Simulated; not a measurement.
**Two states of LuBRh3**

```xyz
5
Lattice="5.6995 0.0000 0.0000 0.0087 4.3026 0.0000 0.0000 0.0000 18.5507" Properties=species:S:1:pos:R:3 pbc="T T T"
Rh    0.7062    2.1922    8.6636
Rh    5.0332    4.2259   10.0507
Rh    3.4966    2.3119    8.5000
B     5.0216    2.1478    9.9654
Lu    1.9624    0.0414   10.0061
```

Method: r2SCAN, dipole correction along c; PAW, plane waves to 500 eV, 3×4×1 (shifted by 0.5, 0, 0 steps) mesh, fermi-dirac occupations (width 0.1 eV), atoms fixed.

State A: Rh3 up (collinear spin). State B: no moments (no spin polarisation).

**Question.** Which state is lower, and how do they differ?

**Answer.** State A is lower by 6.8 meV an atom at zero smearing; in free energy at this smearing B lies +2.9 meV an atom from A. So small a gap isn't resolved on this mesh where a state is a metal.

```
state  free energy (meV/atom)  largest moment in a small sphere (μB)  net moment (μB/cell)  gap on mesh (eV)  pressure (GPa)  largest force (eV/Å)
    A                     0.0                                   0.40                  0.93             metal            -2.5                  2.08
    B                     2.9                                   0.00                  0.00             metal            -2.6                  2.07
```

Origin: a slab in vacuum, so it need not be a known compound. Caveats: the exchange-correlation potential is rough where the density is thin; the k mesh is coarse if the cell is a metal; atoms or cell far from equilibrium; stress is the mean over slab and vacuum; many states at the Fermi level without spin polarisation, so a magnetic state may lie lower.

Timing: of two timed runs behind this (inputs of 5 atoms), the shorter took 91 s of wall time and the longer 3.1 min, on one thread (processor not recorded). The program was a development build.
